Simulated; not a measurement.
## Relaxing Te3Mo

All numbers below come from DFT PBE, scalar-relativistic, plane waves, PAW. Cutoff 420 eV, Γ-centred k mesh, Gaussian smearing, no spin polarisation in the final step.

The start puts Te3Mo on the A15 structure type (Pm-3n, No. 223), with Mo in place of Si, Te in place of Cr, at a guessed volume.

```xyz
8
Lattice="6.1717 0.0000 0.0000 0.0000 6.1717 0.0000 0.0000 0.0000 6.1717" Properties=species:S:1:pos:R:3 pbc="T T T"
Te    0.0000    3.0858    1.5429
Te    0.0000    3.0858    4.6288
Te    1.5429    0.0000    3.0858
Te    4.6288    0.0000    3.0858
Te    3.0858    4.6288    0.0000
Te    3.0858    1.5429    0.0000
Mo    0.0000    0.0000    0.0000
Mo    3.0858    3.0858    3.0858
```

Cell and atoms relax at zero pressure; the relaxation can't lower the symmetry of the start. After a coarse first stage the cell is made exact in the group found at 0.06 Å.

The zero of energy is the elements' standard structures at the same level; no fitted shifts are applied.

Which crystal results?

It keeps Pm-3n (No. 223). The result has the A15 structure. Conventional cell: a = 5.791 Å. Around Te lie 2 Te at 2.90 Å, 4 Mo at 3.24 Å and 8 Te at 3.55 Å; Mo has 12 Te at 3.24 Å.

```xyz
8
Lattice="5.7914 0.0000 0.0000 0.0000 5.7914 0.0000 0.0000 0.0000 5.7914" Properties=species:S:1:pos:R:3 pbc="T T T"
Te    0.0000    2.8957    1.4479
Te    0.0000    2.8957    4.3436
Te    1.4479    0.0000    2.8957
Te    4.3436    0.0000    2.8957
Te    2.8957    4.3436    0.0000
Te    2.8957    1.4479    0.0000
Mo    0.0000    0.0000    0.0000
Mo    2.8957    2.8957    2.8957
```

What are its volume, energy, density and gap?

The volume per atom is 24.28 Å³. The density is 8.19 g/cm³. The energy over the elements is 0.72 eV/atom. The gap on the 8×8×8 mesh is 0 eV (a metal).

The final run used a 8×8×8 mesh on its 8-atom cell and 0.10 eV smearing. The k mesh leaves about 4 meV/atom of noise in metals. Spin–orbit coupling is left out. A structure relaxed within its symmetry needn't be a true minimum.

Cost: 3 runs of about 3.4 core-minutes in all, on Intel Xeon Platinum 8488C (Sapphire Rapids) (shared hosts).